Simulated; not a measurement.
**Polymorphs of Zn₄Te₃O**

Method: DFT PBE, scalar-relativistic, plane waves, PAW. All cells share a 420 eV cutoff and Γ-centred k meshes spaced at most about 0.3 Å⁻¹ (about 0.25 or finer for metals, 2π included). No spin polarisation.

The zero of energy is the elements' standard structures at the same level (O₂ as a molecule); no fitted shifts are applied.

Temperature and zero-point effects are left out. The comparison covers the computed candidates alone. The k mesh leaves some 4 meV/atom of noise in the energy of each metallic cell. These runs have no spin–orbit coupling, which can matter for Te. Kohn–Sham gaps at this level usually fall short of measured ones. The missing spin–orbit coupling can work the other way here. The zero gap of Pmm2, P-43m at 24.3 Å³/atom may come from the functional, which often closes small gaps. The reference form of Te is held partly by dispersion forces, which this level lacks.

Invented guesses were relaxed alike, and ends that match in structure were merged. ΔE counts from the first row. Coordination counts O or Te atoms around Zn (for each partner element, those within 1.25 times its shortest distance or 1.15 times the sum of covalent radii, where it is the nearest in units of that sum or under 1.3; a plus sign parts groups by distance over the sum of covalent radii; a slash parts the counts of unlike sites).

```tsv
#	reached from	type and space group	atoms	Å³/atom	coordination	ΔE (meV/atom)	gap on mesh (eV)
1	a relaxed cell, shaken at random and relaxed again	Pm (No. 6)	8	26.0	Zn 3/4	0	0.76
2	a cell proposed by chemical analogy	I-42m (No. 121)	8	24.0	Zn 4	2	0.31
3	Cd4TeSe3 type (Pmm2)	Pmm2 (No. 25)	8	24.3	Zn 2+2/4	42	0.00
4	a relaxed cell, shaken at random and relaxed again	C2 (No. 5)	8	26.0	Zn 3/4	53	1.08
5	a cell proposed by chemical analogy	P-4m2 (No. 115)	8	24.0	Zn 2+2/4	68	0.51
6	a cell proposed by chemical analogy	P-43m (No. 215)	8	24.3	Zn 4	77	0.00
7	TaCu3Te4 type (P-43m)	P-43m (No. 215)	8	36.3	Zn 4	124	1.21
```

The first two are tied within the noise. The first: Space group Pm (No. 6), monoclinic, a = 4.372 Å, b = 8.273 Å, c = 5.776 Å, β = 93.9°. Around Zn on a site of symmetry 1 lie 1 O at 1.96 Å and 3 Te at 2.70–2.77 Å; Zn on a site of symmetry m has 4 Te at 2.63–2.67 Å; Zn on a second site of symmetry m is surrounded by 1 O at 1.88 Å and 2 Te at 2.61 Å; Te on a site of symmetry 1 has 4 Zn at 2.61–2.70 Å; around O lie 3 Zn at 1.88–1.96 Å; 1 more site not described. Its energy over the elements is −0.591 eV/atom. Whether it is stable depends on the other phases of the system, which aren't compared here. An observed structure of this formula, if there is one, may be missing.

```
Zn Te O
1.0
     4.37171    0.00000    0.00000
     0.00000    8.27256    0.00000
    -0.39467    0.00000    5.76205
Zn Te O
4 3 1
Direct
  0.03120 0.29690 0.02764
  0.51641 0.00000 0.50664
  0.03120 0.70310 0.02764
  0.33615 0.50000 0.47620
  0.50730 0.26478 0.75703
  0.99679 0.00000 0.24488
  0.50730 0.73522 0.75703
  0.08018 0.50000 0.20163
```

The second: Space group I-42m (No. 121), tetragonal, a = 5.828 Å, c = 11.295 Å. Around Zn lie 1 O at 2.05 Å and 3 Te at 2.65–2.74 Å; around Te on a site of symmetry -42m lie 4 Zn at 2.74 Å; Te on a site of symmetry -4 is surrounded by 4 Zn at 2.65 Å; O is surrounded by 4 Zn at 2.05 Å. Counting O or Te atoms around Zn, the first has Zn 3/4 and the second has Zn 4. Cells relaxed within their symmetry can be saddle points.

```
CELL_PARAMETERS angstrom
-2.91389 2.91389 5.64758
2.91389 -2.91389 5.64758
2.91389 2.91389 -5.64758
ATOMIC_POSITIONS crystal
Zn 0.69198 0.69198 0.59800
Zn 0.09398 0.09398 0.40200
Zn 0.30802 0.90602 0.00000
Zn 0.90602 0.30802 0.00000
Te 0.50000 0.50000 0.00000
Te 0.25000 0.75000 0.50000
Te 0.75000 0.25000 0.50000
O 0.00000 0.00000 0.00000
```
